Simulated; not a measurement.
# AgBr: changes ranked by their effect on the pressure

```yaml
crystal:
  lattice:
    - [0.00000, 3.15654, 3.15654]
    - [3.15654, 0.00000, 3.15654]
    - [3.15654, 3.15654, 0.00000]
  atoms:
    - { symbol: Ag, position: [0.00000, 0.00000, 0.00000] }
    - { symbol: Br, position: [0.25000, 0.25000, 0.25000] }
```

Atom numbers follow the list: Ag1, Br2.

The structure comes from a relaxation in the same program, started in the zincblende type, and has space group F-43m. Whether it is a known phase or the ground state wasn't checked.

Theory: DFT, PBE, all-electron LAPW, scalar-relativistic.

Numerical set-up: a Γ-centred 10×10×10 k mesh, Fermi–Dirac smearing of 0.05 eV, basis error target 0.5 meV/atom, no spin polarisation.

In this reference run the pressure is 0.0 GPa (positive in compression). Each change below is made alone, on the same k mesh, with fractional coordinates held unless an atom is moved; x, y and z are the Cartesian axes.

(1) Order the changes by the shift of the pressure, most negative first.
A. functional lda
B. volume scaled by 0.975
C. no relativity
D. functional pbesol
E. spin-orbit coupling on
F. volume scaled by 1.025

## Answers

(1) A (-4.3 GPa), D (-2.4 GPa), F (-0.6 GPa), E (0.0 GPa), B (+0.8 GPa), C (+1.6 GPa).

Cost: 7 timed runs behind this (inputs of 2 atoms) took 25 s to 2.3 min of wall time each (median 26 s), on one thread of Arm Neoverse V2 (where recorded). Launch command of the longest: `dft run input.yaml --threads 1 --pin off --max-ram 2048MiB --backend cpu --events-out ev --progress --plain --runs-dir out`. Some hosts were shared with other jobs. The program was a development build.
